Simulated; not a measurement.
**LaPb3 (AuCu3 type): zero-pressure volume and bulk modulus with BLYP**

Aim: take the cell of LaPb3 (AuCu3 type) to zero pressure with BLYP, then fit an equation of state.

Method: DFT BLYP, scalar-relativistic, plane waves, PAW.

1 further run of the same task is left out (set aside as unsound or not needed).

### Step 1. The starting structure

It takes space group Pm-3m (No. 221, cubic). The conventional cell has a = 4.906 Å, b = 4.906 Å, c = 4.906 Å, α = 90.00°, β = 90.00°, γ = 90.00°. La (site symmetry m-3m) is surrounded by 12 Pb at 3.47 Å. Pb (site symmetry 4/mmm) has 4 La at 3.47 Å and 8 Pb at 3.47 Å as nearest neighbours.

As a file:

```cif
data_structure
_symmetry_space_group_name_H-M 'P 1'
_symmetry_Int_Tables_number 1
_cell_length_a 4.9060
_cell_length_b 4.9060
_cell_length_c 4.9060
_cell_angle_alpha 90.000
_cell_angle_beta 90.000
_cell_angle_gamma 90.000
_cell_volume 118.08
loop_
_atom_site_label
_atom_site_type_symbol
_atom_site_fract_x
_atom_site_fract_y
_atom_site_fract_z
_atom_site_occupancy
La1 La 0.00000 0.00000 0.00000 1
Pb1 Pb 0.00000 0.50000 0.50000 1
Pb2 Pb 0.50000 0.50000 0.00000 1
Pb3 Pb 0.50000 0.00000 0.50000 1
```

An earlier run on this cell at PBE gave 2.26 GPa at 29.520 Å³/atom (6×6×6 mesh), metallic.

### Step 2. At the given cell

File input.yaml:

```yaml
crystal:
  lattice:
    - [4.9059984847, 0.0, 0.0]
    - [0.0, 4.9059984847, 0.0]
    - [0.0, 0.0, 4.9059984847]
  atoms:
    - { symbol: La, position: [0.0, 0.0, 0.0] }
    - { symbol: Pb, position: [0.0, 0.5, 0.5] }
    - { symbol: Pb, position: [0.5, 0.5, 0.0] }
    - { symbol: Pb, position: [0.5, 0.0, 0.5] }
basis:
  ecutwfc: 420
  ecutrho_ratio: 4
kpoints:
  mp_grid: { grid: [6, 6, 6] }
hamiltonian:
  xc: blyp
scf:
  occupations: { method: gaussian, width: 0.05 }
output:
  forces: true
  stress: true
  eigenvalues: true
```

On the command line:

```bash
$ dft run input.yaml --threads 4 --pin off --max-ram 6144MiB --backend cpu --events-out ev --progress --plain --runs-dir out
```

The runs that follow: A step to a new volume; A step to a new volume; Volume × 0.98 of the new zero; Volume × 1.02 of the new zero; Volume × 0.96 of the new zero; Volume × 1.04 of the new zero.

What does the calculation give? Wanted: V0; B0; gap on the mesh.

**Answer**, as computed:

| quantity | value |
| --- | --- |
| V0 | 33.184 Å³/atom |
| B0 | 39 GPa |
| gap on the mesh | none (metal) |
| time in all | 13 s |

**Reading.** BLYP puts the minimum at 33.18 Å³/atom, +12.4 % from the cell given, which stood at 2.3 GPa under PBE, with a bulk modulus of 39 GPa. The PAW datasets were made for PBE. Spin–orbit coupling is left out, though the cell holds Pb; in elements this heavy it can shift levels and gaps by tenths of an eV.

Wall times with 4 atoms in the input, where recorded: PBE single point, 1.4 s; BLYP single point (7 runs), 1.7 to 2 s each. They ran on 4 threads of Arm Neoverse V1. Each time covers all that its run computed. The hosts were shared, so the times are rough. The program was a development build.
